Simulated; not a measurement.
Calculated field gradients at the nuclei for TaNO under strain

The cell is an entry of the Crystallography Open Database (COD), relaxed with PBE at fixed cell and then changed (z stretched by 1 %, ions relaxed).

```yaml
crystal:
  lattice:
    - [6.49310, -1.94545, 0.00000]
    - [6.49310, 1.94545, 0.00000]
    - [-2.01263, 0.00000, 6.48136]
  atoms:
    - { symbol: Ta, position: [0.60306, 0.60306, 0.20985] }
    - { symbol: Ta, position: [0.39694, 0.39694, 0.79015] }
    - { symbol: Ta, position: [0.31095, 0.31095, 0.19530] }
    - { symbol: Ta, position: [0.68905, 0.68905, 0.80470] }
    - { symbol: N, position: [0.75909, 0.75909, 0.14726] }
    - { symbol: N, position: [0.24091, 0.24091, 0.85274] }
    - { symbol: N, position: [0.44548, 0.44548, 0.13524] }
    - { symbol: N, position: [0.55452, 0.55452, 0.86476] }
    - { symbol: O, position: [0.13391, 0.13391, 0.21264] }
    - { symbol: O, position: [0.86609, 0.86609, 0.78736] }
    - { symbol: O, position: [0.36012, 0.36012, 0.49254] }
    - { symbol: O, position: [0.63988, 0.63988, 0.50746] }
```

Sites (sets of like atoms) are named by element and the number of their first atom in this list.

All values are calculated (DFT, PBE, plane waves and PAW, scalar-relativistic, 420 eV cutoff, Γ-centred 8×8×5 k-points, Fermi–Dirac smearing 0.02 eV), not measured.

Conventions: |V_zz| ≥ |V_yy| ≥ |V_xx|, η = (V_xx − V_yy)/V_zz, C_Q = eQV_zz/h. Directions are in the Cartesian axes of the cell vectors above, for the atom listed; none is given where the gradient is under 0.02 or η is above 0.95.

**Question.** What field gradients does the calculation give at each kind of site?

**Answer.** 

| site | first atom | first shell | V_zz (10²¹ V/m²) | η | direction of V_zz (x, y, z) |
| --- | --- | --- | --- | --- | --- |
| Ta1 | 1 | 3 O at 1.93–1.99 Å, 3 N at 1.96–2.24 Å | 7.18 | 0.77 | -0.44 0.00 0.90 |
| Ta3 | 3 | 4 N at 1.91–2.23 Å, 2 O at 1.93–2.34 Å | 13.07 | 0.07 | 0.94 0.00 0.35 |
| N5 | 5 | 4 Ta at 2.05–2.23 Å | -0.54 | 0.48 | 0.83 0.00 0.55 |
| N7 | 7 | 3 Ta at 1.91–2.24 Å | -1.96 | 0.69 | 0.99 0.00 0.11 |
| O9 | 9 | 3 Ta at 1.99–2.34 Å | -2.62 | 0.90 | 0.03 0.00 1.00 |
| O11 | 11 | 2 Ta at 1.93 Å, angle 175° | 1.54 | 0.46 | 0.03 0.00 1.00 |

At O11 V_zz points along the line of its two bonds (within 3°).

Without spin–orbit coupling the gradients at and beside Ta can be off by some per cent, at some sites by more. With these PAW files V_zz is typically within 2 to 3 % of all-electron values, but misses above 10 % occur on Ta.

Time and hardware: the run behind this (12 atoms in its input) needed 42 s of wall time on 4 threads of Intel Xeon 6975P-C (Granite Rapids), with a peak memory of 1.2 GiB. The command was `dft run input.yaml --threads 4 --pin off --max-ram 8192MiB --backend cpu --events-out ev --progress --plain --runs-dir out`. The host was shared with other jobs. The program was a development build.
